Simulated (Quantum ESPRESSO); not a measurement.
# GaAs (F-43m): zone-centre phonons, part 2 of 3

Which modes does GaAs (F-43m) have at the zone centre?

Quantum ESPRESSO 7.5; DFT LDA, scalar-relativistic, plane waves, PseudoDojo norm-conserving pseudopotentials.

So far. Step 2 (A first look): A gap of 1.0 eV opens on this mesh, so the crystal is taken as an insulator; the start stands at -1.9 GPa. Step 4 (Ground state): The cell stands at -0.001 GPa, close enough for phonons.

## (5) Linear response at Γ

At q = 0 one unit cell holds all displacements; symmetry groups them into irreducible representations that are solved one by one. The response to a field gives ε∞ and the Born charges, which polar modes need.

ph.in reads:

```
phonons
&INPUTPH
  prefix = 'x'
  outdir = './tmp'
  fildyn = 'g.dyn'
  tr2_ph = 1.0d-18
  epsil  = .true.
/
0.000000000000 0.000000000000 0.000000000000
```

Launch:

```bash
$ OMP_NUM_THREADS=1 mpirun -n 4 ph.x -nk 4 -in ph.in > ph.out
```

Log:

```text
[banners, grids, parts of the stress and lines that vanish by symmetry left out]
[banner, memory and clock lines left out]
Program PHONON v.7.5

     ./tmp/x.save/

     IMPORTANT: XC functional enforced from input :
     Exchange-correlation= PW
                           (   1   4   0   0   0   0   0)
     Any further DFT definition will be discarded
     Please, verify this is what you really want

     G-vector sticks info

     Reading collected, re-writing distributed wavefunctions in ./tmp/

     Number and degeneracy of irreps per q-point
       N         xq(1)         xq(2)         xq(3)   N irreps
       1   0.000000000   0.000000000   0.000000000       2
        3   3

     Calculation of q =    0.0000000   0.0000000   0.0000000

     phonons

     bravais-lattice index     =            2
     lattice parameter (alat)  =      10.5852  a.u.
     unit-cell volume          =     296.5045 (a.u.)^3
     number of atoms/cell      =            2
     number of atomic types    =            2
     kinetic-energy cut-off    =      88.0000  Ry
     charge density cut-off    =     352.0000  Ry
     convergence threshold     =      1.0E-18
     beta                      =       0.7000
     number of iterations used =            4
     Exchange-correlation= PW
                           (   1   4   0   0   0   0   0)

     celldm(1)=   10.58515  celldm(2)=    0.00000  celldm(3)=    0.00000
     celldm(4)=    0.00000  celldm(5)=    0.00000  celldm(6)=    0.00000

     crystal axes: (cart. coord. in units of alat)
               a(1) = ( -0.5000  0.0000  0.5000 )
               a(2) = (  0.0000  0.5000  0.5000 )
               a(3) = ( -0.5000  0.5000  0.0000 )

     reciprocal axes: (cart. coord. in units 2 pi/alat)
               b(1) = ( -1.0000 -1.0000  1.0000 )
               b(2) = (  1.0000  1.0000  1.0000 )
               b(3) = ( -1.0000  1.0000 -1.0000 )

     Atoms inside the unit cell:

     Cartesian axes

     site n.  atom      mass           positions (alat units)
        1  Ga     69.7230   tau(    1) = (    0.00000    0.00000    0.00000  )
        2  As     74.9216   tau(    2) = (   -0.25000    0.25000    0.25000  )

     Computing dynamical matrix for
                    q = (   0.0000000   0.0000000   0.0000000 )

     25 Sym.Ops. (with q -> -q+G )

     G cutoff =  999.0267  (  33079 G-vectors)     FFT grid: ( 45, 45, 45)
     number of k points=    60
                       cart. coord. in units 2pi/alat
        k(    1) = (  -0.0625000   0.0625000   0.0625000), wk =   0.0078125
        k(    2) = (  -0.1875000   0.1875000  -0.0625000), wk =   0.0234375
        k(    3) = (  -0.3125000   0.3125000  -0.1875000), wk =   0.0234375
        [... further k-points left out ...]

     PseudoPot. # 1 for Ga read from file:
     ./pseudo/Ga.upf
     Pseudo is Norm-conserving + core correction, Zval = 13.0
     Using radial grid of 1858 points,  6 beta functions with:
                l(1) =   0
                l(2) =   0
                l(3) =   1
                l(4) =   1
                l(5) =   2
                l(6) =   2

     PseudoPot. # 2 for As read from file:
     ./pseudo/As.upf
     Pseudo is Norm-conserving + core correction, Zval = 15.0
     Using radial grid of 1326 points,  6 beta functions with:
                l(1) =   0
                l(2) =   0
                l(3) =   1
                l(4) =   1
                l(5) =   2
                l(6) =   2

     Mode symmetry, T_d (-43m)  point group:

     Electric field:
     Dielectric constant
     Born effective charges as d Force / d E

     Atomic displacements:
     There are    2 irreducible representations

     Representation     1      3 modes -  To be done

     Representation     2      3 modes -  To be done

     Alpha used in Ewald sum =   2.8000

     Electric Fields Calculation

      iter #   1   av.it.:   8.1
      thresh= 1.000E-02 alpha_mix =  0.700 |ddv_scf|^2 =  7.818E-08

      iter #   2   av.it.:  16.0
      thresh= 2.796E-05 alpha_mix =  0.700 |ddv_scf|^2 =  4.594E-09

      iter #   3   av.it.:  16.4
      thresh= 6.778E-06 alpha_mix =  0.700 |ddv_scf|^2 =  2.643E-10

      iter #   4   av.it.:  16.2
      thresh= 1.626E-06 alpha_mix =  0.700 |ddv_scf|^2 =  4.251E-12

      iter #   5   av.it.:  16.0
      thresh= 2.062E-07 alpha_mix =  0.700 |ddv_scf|^2 =  2.958E-14

      iter #   6   av.it.:  16.5
      thresh= 1.720E-08 alpha_mix =  0.700 |ddv_scf|^2 =  4.524E-15

      iter #   7   av.it.:  16.3
      thresh= 6.726E-09 alpha_mix =  0.700 |ddv_scf|^2 =  4.246E-17

      iter #   8   av.it.:  16.8
      thresh= 6.516E-10 alpha_mix =  0.700 |ddv_scf|^2 =  6.508E-19

     End of electric fields calculation

          Dielectric constant in cartesian axis

          (      13.933377136      -0.000000000       0.000000000 )
          (      -0.000000000      13.933377136       0.000000000 )
          (       0.000000000       0.000000000      13.933377136 )

          Effective charges (d Force / dE) in cartesian axis without acoustic sum rule applied (asr)

           atom    1  Ga    Mean Z*:        2.05559
      Ex  (        2.05559       -0.00000       -0.00000 )
      Ey  (       -0.00000        2.05559        0.00000 )
      Ez  (       -0.00000        0.00000        2.05559 )
           atom    2  As    Mean Z*:       -2.06041
      Ex  (       -2.06041       -0.00000        0.00000 )
      Ey  (       -0.00000       -2.06041       -0.00000 )
      Ez  (        0.00000       -0.00000       -2.06041 )

          Effective charges Sum: Mean:       -0.00482
             -0.00482       -0.00000        0.00000
             -0.00000       -0.00482       -0.00000
              0.00000       -0.00000       -0.00482

          Effective charges (d Force / dE) in cartesian axis with asr applied:
           atom    1  Ga    Mean Z*:        2.05800
      E*x (        2.05800        0.00000       -0.00000 )
      E*y (        0.00000        2.05800        0.00000 )
      E*z (       -0.00000        0.00000        2.05800 )
           atom    2  As    Mean Z*:       -2.05800
      E*x (       -2.05800       -0.00000        0.00000 )
      E*y (       -0.00000       -2.05800       -0.00000 )
      E*z (        0.00000       -0.00000       -2.05800 )

     Representation #   1 modes #   1   2   3

     Self-consistent Calculation

      iter #   1   av.it.:  10.3
      thresh= 1.000E-02 alpha_mix =  0.700 |ddv_scf|^2 =  4.345E-06

      iter #   2   av.it.:  16.4
      thresh= 2.085E-04 alpha_mix =  0.700 |ddv_scf|^2 =  1.091E-06

      iter #   3   av.it.:  16.1
      thresh= 1.045E-04 alpha_mix =  0.700 |ddv_scf|^2 =  7.362E-10

      iter #   4   av.it.:  16.3
      thresh= 2.713E-06 alpha_mix =  0.700 |ddv_scf|^2 =  9.421E-11

      iter #   5   av.it.:  16.2
      thresh= 9.706E-07 alpha_mix =  0.700 |ddv_scf|^2 =  7.270E-13

      iter #   6   av.it.:  16.1
      thresh= 8.527E-08 alpha_mix =  0.700 |ddv_scf|^2 =  1.607E-14

[...]
End of self-consistent calculation

     Convergence has been achieved

     Representation #   2 modes #   4   5   6

     Self-consistent Calculation

[...]
iter #   3   av.it.:  16.0
      thresh= 9.078E-05 alpha_mix =  0.700 |ddv_scf|^2 =  6.056E-10

      iter #   4   av.it.:  17.0
      thresh= 2.461E-06 alpha_mix =  0.700 |ddv_scf|^2 =  4.260E-11

      iter #   5   av.it.:  16.1
      thresh= 6.527E-07 alpha_mix =  0.700 |ddv_scf|^2 =  2.691E-12

      iter #   6   av.it.:  16.5
      thresh= 1.640E-07 alpha_mix =  0.700 |ddv_scf|^2 =  5.300E-15

      iter #   7   av.it.:  16.0
      thresh= 7.280E-09 alpha_mix =  0.700 |ddv_scf|^2 =  2.551E-16

      iter #   8   av.it.:  16.4
      thresh= 1.597E-09 alpha_mix =  0.700 |ddv_scf|^2 =  4.232E-18

      iter #   9   av.it.:  16.5
      thresh= 2.057E-10 alpha_mix =  0.700 |ddv_scf|^2 =  2.979E-20

     End of self-consistent calculation

     Convergence has been achieved

     Number of q in the star =    1
     List of q in the star:
          1   0.000000000   0.000000000   0.000000000

          Dielectric constant in cartesian axis

          (      13.933377136      -0.000000000       0.000000000 )
          (      -0.000000000      13.933377136       0.000000000 )
          (       0.000000000       0.000000000      13.933377136 )

          Effective charges (d Force / dE) in cartesian axis without acoustic sum rule applied (asr)

           atom    1  Ga    Mean Z*:        2.05559
      Ex  (        2.05559       -0.00000       -0.00000 )
      Ey  (       -0.00000        2.05559        0.00000 )
      Ez  (       -0.00000        0.00000        2.05559 )
           atom    2  As    Mean Z*:       -2.06041
      Ex  (       -2.06041       -0.00000        0.00000 )
      Ey  (       -0.00000       -2.06041       -0.00000 )
      Ez  (        0.00000       -0.00000       -2.06041 )

          Effective charges Sum: Mean:       -0.00482
             -0.00482       -0.00000        0.00000
             -0.00000       -0.00482       -0.00000
              0.00000       -0.00000       -0.00482

          Effective charges (d Force / dE) in cartesian axis with asr applied:
           atom    1  Ga    Mean Z*:        2.05800
      E*x (        2.05800        0.00000       -0.00000 )
      E*y (        0.00000        2.05800        0.00000 )
      E*z (       -0.00000        0.00000        2.05800 )
           atom    2  As    Mean Z*:       -2.05800
      E*x (       -2.05800       -0.00000        0.00000 )
      E*y (       -0.00000       -2.05800       -0.00000 )
      E*z (        0.00000       -0.00000       -2.05800 )

     Diagonalizing the dynamical matrix

     q = (    0.000000000   0.000000000   0.000000000 )

 **************************************************************************
     freq (    1) =      -0.049732 [THz] =      -1.658868 [cm-1]
     freq (    2) =      -0.049732 [THz] =      -1.658868 [cm-1]
     freq (    3) =      -0.049732 [THz] =      -1.658868 [cm-1]
     freq (    4) =       8.063640 [THz] =     268.974086 [cm-1]
     freq (    5) =       8.063640 [THz] =     268.974086 [cm-1]
     freq (    6) =       8.063640 [THz] =     268.974086 [cm-1]
 **************************************************************************

     Mode symmetry, T_d (-43m)  point group:

     freq (   1-   3) =         -1.7  [cm-1]   --> T_2  G_15 P_4   I+R
     freq (   4-   6) =        269.0  [cm-1]   --> T_2  G_15 P_4   I+R
```

It took 9.6 min on 4 MPI ranks of Arm Neoverse V2, shared host; 39 min of CPU time.

This step gave:

| Property | Result |
| --- | --- |
| miss of the charge sum rule | 0.004820 e |
| largest acoustic frequency at the zone centre before the sum rule | -1.66 cm⁻¹ |
| highest optical zone-centre mode (no LO-TO term) | 269.0 cm⁻¹ |
| lowest optical zone-centre mode | 269.0 cm⁻¹ |
| mean high-frequency dielectric constant | 13.93 |
| largest Born charge in size (third of the trace) | 2.060 e |

Born charge (rows field, columns displacement), before the sum rule (e), principal values of the symmetric part by kind of site:

| atom | atoms with these values | low | middle | high | mean |
| --- | --- | --- | --- | --- | --- |
| Ga1 | 1 | 2.06 | 2.06 | 2.06 | 2.06 |
| As2 | 1 | -2.06 | -2.06 | -2.06 | -2.06 |

In full for As2:

```
-2.06  0.00  0.00
 0.00 -2.06  0.00
 0.00  0.00 -2.06
```

High-frequency dielectric tensor:

```
13.93  0.00  0.00
 0.00 13.93  0.00
 0.00  0.00 13.93
```

The acoustic modes at Γ come out as far as 1.7 cm⁻¹ from zero, where they should vanish, a small numerical error; the Born charges miss their sum rule by 0.0048 e, which is good.

## (6) Modes with the sum rule

A rigid shift of the crystal must cost nothing, but grids and finite bases break this; the acoustic sum rule is imposed before the matrix is diagonalised again. With Born charges the intensities follow, and the static dielectric tensor.

dynmat.in reads:

```
&INPUT
  fildyn = 'g.dyn'
  asr    = 'simple'
  fileig = 'dynmat.eig'
  lperm  = .true.
/
```

Launch:

```bash
$ dynmat.x -in dynmat.in > dynmat.out
```

Log:

```text
[banner, memory and clock lines left out]
Program DYNMAT v.7.5

     Reading Dynamical Matrix from file g.dyn
     ...Force constants read
     ...epsilon and Z* read
     A direction for q was not specified:TO-LO splitting will be absent

     Polarizability (A^3 units)
     multiply by 0.188284 for Clausius-Mossotti correction
        45.220645   -0.000000    0.000000
        -0.000000   45.220645    0.000000
         0.000000    0.000000   45.220645

     IR activities are in (D/A)^2/amu units

# mode   [cm-1]    [THz]      IR
    1     -0.00   -0.0000    0.0000
    2      0.00    0.0000    0.0000
    3      0.00    0.0000    0.0000
    4    268.98    8.0638    2.7057
    5    268.98    8.0638    2.7057
    6    268.98    8.0638    2.7057

Electronic dielectric permittivity tensor (relative, adimensional)
        13.933377   -0.000000    0.000000
        -0.000000   13.933377    0.000000
         0.000000    0.000000   13.933377

 ... with zone-center polar mode contributions
        15.748737    0.000000   -0.000000
         0.000000   15.748737    0.000000
        -0.000000    0.000000   15.748737
```

Run time: 0.48 s. Hardware: 1 thread.

This step gave:

```
mean static dielectric constant : 15.75
```

Unit eigenvectors of the mass-weighted matrix after the sum rule; no LO-TO term. The modes at Γ (shares of kinetic energy by element, %):

```
mode  frequency (cm⁻¹)  symmetry  Ga %  As %
   1               0.0  acoustic    48    52
   2               0.0  acoustic    48    52
   3               0.0  acoustic    48    52
   4             269.0        T2    52    48
   5             269.0        T2    52    48
   6             269.0        T2    52    48
```

Displacements in mode 4 (269.0 cm⁻¹), the largest set to 1:
```
Ga1 -0.30  1.00  0.00
As2  0.28 -0.93  0.00
```

Degenerate modes summed, no LO-TO term. Infrared lines, with heights relative to the strongest:

```csv
position (cm⁻¹),lines merged,label,"IR intensity, relative"
269,3,T2,100
```

Static dielectric tensor (ions relaxed, fixed cell):

```
15.75  0.00  0.00
 0.00 15.75  0.00
 0.00  0.00 15.75
```

The rule moves no optical mode by more than 0.1 cm⁻¹.

## (7) Sum rules set otherwise (asr crystal)

The rule can be imposed in more than one way; the choices should agree where the raw error is small.

dynmat.in reads:

```
&INPUT
  fildyn = 'g.dyn'
  asr    = 'crystal'
  fileig = 'dynmat.eig'
  lperm  = .true.
/
```

Launch:

```bash
$ dynmat.x -in dynmat.in > dynmat.out
```

Log:

```text
[banner, memory and clock lines left out]
Program DYNMAT v.7.5

     Reading Dynamical Matrix from file g.dyn
     ...Force constants read
     ...epsilon and Z* read
     Acoustic Sum Rule: || Z*(ASR) - Z*(orig)|| =    5.899796E-03
     Acoustic Sum Rule: ||dyn(ASR) - dyn(orig)||=    1.386053E-04
     A direction for q was not specified:TO-LO splitting will be absent

     Polarizability (A^3 units)
     multiply by 0.188284 for Clausius-Mossotti correction
        45.220645   -0.000000    0.000000
        -0.000000   45.220645    0.000000
         0.000000    0.000000   45.220645

     IR activities are in (D/A)^2/amu units

# mode   [cm-1]    [THz]      IR
    1     -0.00   -0.0000    0.0000
    2     -0.00   -0.0000    0.0000
    3     -0.00   -0.0000    0.0000
    4    268.97    8.0636    2.7057
    5    268.97    8.0636    2.7057
    6    268.97    8.0636    2.7057

Electronic dielectric permittivity tensor (relative, adimensional)
        13.933377   -0.000000    0.000000
        -0.000000   13.933377    0.000000
         0.000000    0.000000   13.933377

 ... with zone-center polar mode contributions
        15.748807    0.000000    0.000000
         0.000000   15.748807    0.000000
         0.000000    0.000000   15.748807
```

Wall time 0.47 s (1 thread).

Zone-centre frequencies as printed; negative means imaginary. Modes:

```
mode  frequency (cm⁻¹)
   1                 0
   2                 0
   3                 0
   4               269
   5               269
   6               269
```

Against the first rule no mode moves by more than 0.1 cm⁻¹.

## (8) Sum rules set otherwise: a sum rule for molecules or wires on a crystal

This rule also removes rotations, which suits molecules and not a crystal; it is tried to see the harm.

dynmat.in reads:

```
&INPUT
  fildyn = 'g.dyn'
  asr    = 'zero-dim'
  fileig = 'dynmat.eig'
  lperm  = .true.
/
```

Launch:

```bash
$ dynmat.x -in dynmat.in > dynmat.out
```

Log:

```text
[banner, memory and clock lines left out]
Program DYNMAT v.7.5

     Reading Dynamical Matrix from file g.dyn
     ...Force constants read
     ...epsilon and Z* read
     Acoustic Sum Rule: || Z*(ASR) - Z*(orig)|| =    4.115999E+00
     Acoustic Sum Rule: ||dyn(ASR) - dyn(orig)||=    5.593245E-01
     A direction for q was not specified:TO-LO splitting will be absent

     Polarizability (A^3 units)
     multiply by 0.188284 for Clausius-Mossotti correction
        45.220645   -0.000000    0.000000
        -0.000000   45.220645    0.000000
         0.000000    0.000000   45.220645

     IR activities are in (D/A)^2/amu units

# mode   [cm-1]    [THz]      IR
    1     -0.00   -0.0000    0.0000
    2     -0.00   -0.0000    0.0000
    3     -0.00   -0.0000    0.0000
    4      0.00    0.0000    0.0000
    5      0.00    0.0000    0.0000
    6    268.97    8.0636    2.7057

Electronic dielectric permittivity tensor (relative, adimensional)
        13.933377   -0.000000    0.000000
        -0.000000   13.933377    0.000000
         0.000000    0.000000   13.933377

 ... with zone-center polar mode contributions
        14.538520   -0.605143   -0.605143
        -0.605143   14.538520    0.605143
        -0.605143    0.605143   14.538520
```

It took 0.47 s on 1 thread.

The program raised no error, yet the settings are not those of a careful run.

The fault: a sum rule for molecules or wires on a crystal; 2 optical modes are projected out to zero frequency, as if they were rotations, and the static dielectric tensor is spoilt.

For a crystal the rule has to be 'simple' or 'crystal'.

Zone-centre frequencies as printed; negative means imaginary. Modes:

```csv
mode,frequency (cm⁻¹)
1,0
2,0
3,0
4,0
5,0
6,269
```

## (9) Modes along a direction of q (1 0 0)

A longitudinal polar mode sets up a macroscopic field that stiffens it; the term hangs on the direction from which q goes to zero.

dynmat.in reads:

```
&INPUT
  fildyn = 'g.dyn'
  asr    = 'simple'
  fileig = 'dynmat.eig'
  q(1)   = 1.0
  q(2)   = 0.0
  q(3)   = 0.0
/
```

Launch:

```bash
$ dynmat.x -in dynmat.in > dynmat.out
```

Log:

```text
[banner, memory and clock lines left out]
Program DYNMAT v.7.5

     Reading Dynamical Matrix from file g.dyn
     ...Force constants read
     ...epsilon and Z* read

     Polarizability (A^3 units)
     multiply by 0.188284 for Clausius-Mossotti correction
        45.220645   -0.000000    0.000000
        -0.000000   45.220645    0.000000
         0.000000    0.000000   45.220645

     IR activities are in (D/A)^2/amu units

# mode   [cm-1]    [THz]      IR
    1     -0.00   -0.0000    0.0000
    2     -0.00   -0.0000    0.0000
    3      0.00    0.0000    0.0000
    4    268.98    8.0638    2.7057
    5    268.98    8.0638    2.7057
    6    285.96    8.5730    2.7057
```

Wall time 0.47 s (1 thread).

Numbers from this step:

```yaml
highest_mode_moved_by_the_lo_to_term: 286.0 cm⁻¹
```

Zone-centre frequencies as printed; negative means imaginary. Modes:

| mode | frequency (cm⁻¹) |
| --- | --- |
| 1 | 0 |
| 2 | 0 |
| 3 | 0 |
| 4 | 269 |
| 5 | 269 |
| 6 | 286 |

The field moves one mode, from 269 to 286 cm⁻¹; the others stay.

## (10) Self-consistent run for the response, volume × 0.97

Bonds stiffen under compression, so frequencies follow the volume; the atoms are not relaxed anew.

scf.in reads:

```
&CONTROL
  calculation = 'scf'
  prefix      = 'x'
  outdir      = './tmp'
  pseudo_dir  = './pseudo'
  tprnfor     = .true.
  tstress     = .true.
/
&SYSTEM
  ibrav       = 2
  celldm(1)   = 10.47822374
  nat         = 2
  ntyp        = 2
  ecutwfc     = 88.0
  occupations = 'fixed'
  nbnd        = 16
/
&ELECTRONS
  conv_thr         = 1.0d-12
  mixing_beta      = 0.7
  electron_maxstep = 100
/
ATOMIC_SPECIES
 Ga     69.7230  Ga.upf
 As     74.9216  As.upf
ATOMIC_POSITIONS crystal
 Ga     0.000000000   0.000000000   0.000000000
 As     0.250000000   0.250000000   0.250000000
K_POINTS automatic
 8 8 8 1 1 1
```

Launch:

```bash
$ OMP_NUM_THREADS=1 mpirun -n 4 pw.x -nk 4 -in scf.in > scf.out
```

Log:

```text
[banners, grids, parts of the stress and lines that vanish by symmetry left out]
[banner, memory and clock lines left out]
Program PWSCF v.7.5

[...]
kinetic-energy cutoff     =      88.0000  Ry
     charge density cutoff     =     352.0000  Ry
     scf convergence threshold =      1.0E-12
[...]
Exchange-correlation= SLA  PW   NOGX NOGC
                           (   1   4   0   0   0   0   0)
[...]
24 Sym. Ops. (no inversion) found
[...]
number of k points=    60
[...]
End of self-consistent calculation
[...]
highest occupied, lowest unoccupied level (ev):     9.2619   10.3833
!    total energy              =    -364.72432555 Ry
[...]
convergence has been achieved in  10 iterations
[...]
atom    1 type  1   force =    -0.00000000    0.00000000    0.00000000
     atom    2 type  2   force =    -0.00000000    0.00000000    0.00000000
     Total force =     0.000000     Total SCF correction =     0.000000
[...]
total   stress  (Ry/bohr**3)                   (kbar)     P=       24.26
[...]
XML data file, charge density, pseudopotentials, collected wavefunctions
```

It took 18 s on 4 MPI ranks.

Numbers from this step:

```yaml
volume_per_atom: 21.31 Å³
pressure: 2.426 GPa
gap_on_the_k_mesh: 1.121 eV
```

(Continued in part 3 of 3.)

[Host names and launcher messages were left out of these logs when they were recorded.]

[Logs are printed without paths, hosts, clocks, repeated set-up lines and the standing remarks that a program may print on its own settings, such as how far it seeks lower states.]

[Hosts, paths, dates, database ids (printed as entryN), source tags and the programs' standing remarks are cut or masked in the printed files.]
